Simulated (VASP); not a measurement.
Write the native input for VASP 6.6.1 that does the following.

| Quantity | Value |
| --- | --- |
| Task | relaxation of the atoms |
| Functional | PBE |
| Potentials or basis | VASP PAW PBE potentials, release 64 (Zr_sv, N) |
| Cutoff | 520 eV |
| k mesh | 12 × 12 × 1 |
| Occupations | methfessel-paxton, width 0.1 eV |
| Spin | no spin polarisation |
| Dipole correction | yes |
| Further INCAR settings | ALGO = Normal; EDIFF = 1e-06; IBRION = 2; EDIFFG = -0.01; NSW = 80 |

The structure of ZrN lies in POSCAR:

```
ZrN
1.0
    3.2492474845      0.0000000000      0.0000000000
    0.0000000000      3.2492474845      0.0000000000
    0.0000000000      0.0000000000     16.2975649459
Zr N
2 2
Direct
    0.0000000000      0.0000000000      0.4295120175
    0.5000000000      0.5000000000      0.5704879825
    0.5000000000      0.5000000000      0.4295120175
    0.0000000000      0.0000000000      0.5704879825
```

The cell was built by a generator and needn't be a form met in nature.

The input as run:

INCAR

```
SYSTEM = ZrN
PREC = Accurate ; ENCUT = 520
EDIFF = 1E-6 ; ISMEAR = 1
SIGMA = 0.1 ; LREAL = .False.
LASPH = .True. ; NELM = 100
ALGO = Normal ; ISIF = 2
LWAVE = .False. ; LCHARG = .False.
LDIPOL = .True. ; IDIPOL = 3
DIPOL = 0.5 0.5 0.500 ; GGA = PE
IBRION = 2 ; NSW = 80
EDIFFG = -0.01
```

KPOINTS

```
regular mesh
0
Gamma
  12 12 1
  0 0 0
```

Potentials or basis: VASP PAW PBE potentials, release 64 (Zr_sv, N).

Run with:

```bash
$ cat potpaw_PBE.64/Zr_sv/POTCAR potpaw_PBE.64/N/POTCAR > POTCAR
$ mpirun -np 1 vasp_std > vasp.out
```

Results of the run:

| Quantity | Value |
| --- | --- |
| Energy gained by relaxing | 27.4 meV/atom |
| Ionic steps | 9 |
| Largest force after relaxing | 0.009 eV/Å |
| Band gap on the k mesh | none (metal or under the smearing width) |

Wall time 2.9 min on 1 thread of Intel(R) Xeon(R) Platinum 8559C (Emerald Rapids) (shared host), peak memory 0.31 GiB.
